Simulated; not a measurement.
## Ta₅AlB₂: a bulk modulus from differences

The cell was found from a structure generator's guess, not taken from experiment.

Level of theory: DFT PBE, scalar-relativistic, plane waves, PAW. Settings of the last relaxation (8-atom cell): 420 eV, 10×10×10 k points, Gaussian smearing of 0.10 eV, no spin polarisation.

```yaml
crystal:
  lattice:
    - [-2.16846, 2.16846, 6.27827]
    - [2.16846, -2.16846, 6.27827]
    - [2.16846, 2.16846, -6.27827]
  atoms:
    - { symbol: Ta, position: [0.64697, 0.14697, 0.50000] }
    - { symbol: Ta, position: [0.85303, 0.35303, 0.50000] }
    - { symbol: Ta, position: [0.35303, 0.85303, 0.50000] }
    - { symbol: Ta, position: [0.14697, 0.64697, 0.50000] }
    - { symbol: Ta, position: [0.00000, 0.00000, 0.00000] }
    - { symbol: Al, position: [0.50000, 0.50000, 0.00000] }
    - { symbol: B, position: [0.23786, 0.23786, 0.00000] }
    - { symbol: B, position: [0.76214, 0.76214, 0.00000] }
```

The cell was set to several volumes, with shape and atoms relaxed at each where symmetry leaves them free. Pressure is positive in compression, and energies count from the lowest row. No row has a gap on its mesh.

```csv
row,V (Å³/atom),P (GPa),ΔE (meV/atom)
1,12.990,32.86,163.0
2,13.432,?,?
3,13.875,13.94,36.4
4,14.318,6.45,8.6
5,14.761,0.00,0.0
6,15.204,-5.53,8.0
7,15.647,-10.25,30.1
8,16.237,-15.48,78.0
```

**Question.** Find B = −V·ΔP/ΔV from rows 4 and 6 and from rows 1 and 3, and from the two its slope B′ and its value B0 at zero pressure.

**Answer.** Rows 4 and 6 give −(14.318 + 15.204)/2 × (-5.53 − (6.45))/(15.204 − 14.318) = 199.6 GPa at a mean pressure of 0.46 GPa. Rows 1 and 3 give −(12.990 + 13.875)/2 × (13.94 − (32.86))/(13.875 − 12.990) = 287.2 GPa at a mean pressure of 23.40 GPa. So B′ = (287.2 − 199.6)/(23.40 − (0.46)) = 3.82 and B0 = 199.6 − 3.82 × (0.46) = 197.8 GPa. A third-order Birch–Murnaghan fit to all the energies gives B0 = 198.5 GPa and B′ = 4.1.

**Question.** Estimate the pressure and energy of row 2.

**Answer.** From row 5, V0 = 14.761 × (1 + (0.00)/197.8) = 14.761 Å³/atom. Murnaghan's form P = (B0/B′)·[(V0/V)^B′ − 1] gives (197.8/3.82) × [(14.761/13.432)^3.82 − 1] = 22.47 GPa; the computed pressure is 22.68 GPa, so the estimate is off by -0.21 GPa. The work of compression from row 3, with the mean of the two pressures, gives ΔE = 36.4 + (22.47 + 13.94)/2 × (13.875 − 13.432)/160.2 × 1000 = 86.7 meV/atom (1 eV/Å³ = 160.2 GPa); the computed value is 86.7 meV/atom.

Spin–orbit coupling, which can matter for Ta, is left out. All volumes keep the k mesh of the relaxed cell. A later test with randomly moved atoms came back to the same energy, though modes that don't fit the test's cell weren't probed.

Wall time of the runs with 8 atoms in the input, where recorded: PBE cell relaxation (2 runs), 37 s to 1.7 min each; PBE fixed-volume relaxation (7 runs), 68 to 96 s each. They ran on one thread of Intel Xeon 6975P-C (Granite Rapids). Launch command: `dft run input.yaml --threads 1 --pin off --max-ram 2560MiB --backend cpu --events-out ev --progress --plain --runs-dir out`. Each time covers all that its run computed. The hosts were shared, and the program was a development build.
